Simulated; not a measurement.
Computed with an electronic-structure code, DFT PBE, scalar-relativistic, plane waves, PAW. All cells share a 420 eV cutoff and Γ-centred k meshes spaced at most about 0.3 Å⁻¹ (about 0.25 or finer for metals, 2π included). No spin polarisation.

All energies are static (0 K, no zero-point motion).

Two forms of Ti₄Mo were relaxed alike.

A.

```cif
data_structure
_symmetry_space_group_name_H-M 'I4/m'
_symmetry_Int_Tables_number 87
_cell_length_a 7.2543
_cell_length_b 7.2543
_cell_length_c 3.2103
_cell_angle_alpha 90.000
_cell_angle_beta 90.000
_cell_angle_gamma 90.000
_cell_volume 168.94
loop_
_atom_site_label
_atom_site_type_symbol
_atom_site_symmetry_multiplicity
_atom_site_Wyckoff_symbol
_atom_site_fract_x
_atom_site_fract_y
_atom_site_fract_z
_atom_site_occupancy
Ti1 Ti 8 h 0.09060 0.71954 0.50000 1
Mo1 Mo 2 a 0.00000 0.00000 0.00000 1
```

B.

```cif
data_structure
_symmetry_space_group_name_H-M 'R-3m:H'
_symmetry_Int_Tables_number 166
_cell_length_a 4.5804
_cell_length_b 4.5804
_cell_length_c 13.8651
_cell_angle_alpha 90.000
_cell_angle_beta 90.000
_cell_angle_gamma 120.000
_cell_volume 251.92
loop_
_atom_site_label
_atom_site_type_symbol
_atom_site_symmetry_multiplicity
_atom_site_Wyckoff_symbol
_atom_site_fract_x
_atom_site_fract_y
_atom_site_fract_z
_atom_site_occupancy
Ti1 Ti 6 c 0.66667 0.33333 0.73110 1
Ti2 Ti 6 c 0.00000 0.00000 0.81925 1
Mo1 Mo 3 a 0.00000 0.00000 0.00000 1
```

Problem. Which would you expect to be lower, and how large is the difference?

Solution. They are level within the accuracy (5 meV/atom apart, with A the lower in these runs). A has Ti and Mo ordered on bcc sites, space group I4/m (No. 87), 16.9 Å³/atom and no gap on its mesh; B has Ti and Mo ordered on bcc sites, space group R-3m (No. 166), 16.8 Å³/atom and no gap. Counting all near atoms (those within 1.25 times the shortest distance at each site; a plus sign parts nearer from farther groups; a slash parts the counts of unlike sites), A has Ti 12, Mo 8+2 and B has Ti 11/14, Mo 2+6. In A, Ti is surrounded by 2 Mo at 2.67 Å, 8 Ti at 2.85–3.02 Å, 2 Ti at 3.21 Å, 1 Mo at 3.37 Å and 1 Ti at 3.45 Å; Mo is surrounded by 8 Ti at 2.67 Å, 2 Mo at 3.21 Å and 4 Ti at 3.37 Å. In B, Ti on its first site has 3 Mo at 2.79 Å and 11 Ti at 2.84–3.19 Å; Ti on its second site has 1 Mo at 2.51 Å, 3 Ti at 2.67 Å, 7 Ti at 2.91–3.10 Å and 3 Mo at 3.39 Å; Mo has 2 Ti at 2.51 Å, 6 Ti at 2.79 Å and 6 Ti at 3.39 Å. Both come from invented guesses.

For metals, differences of a few meV/atom aren't resolved. Cells relaxed within their symmetry can be saddle points.
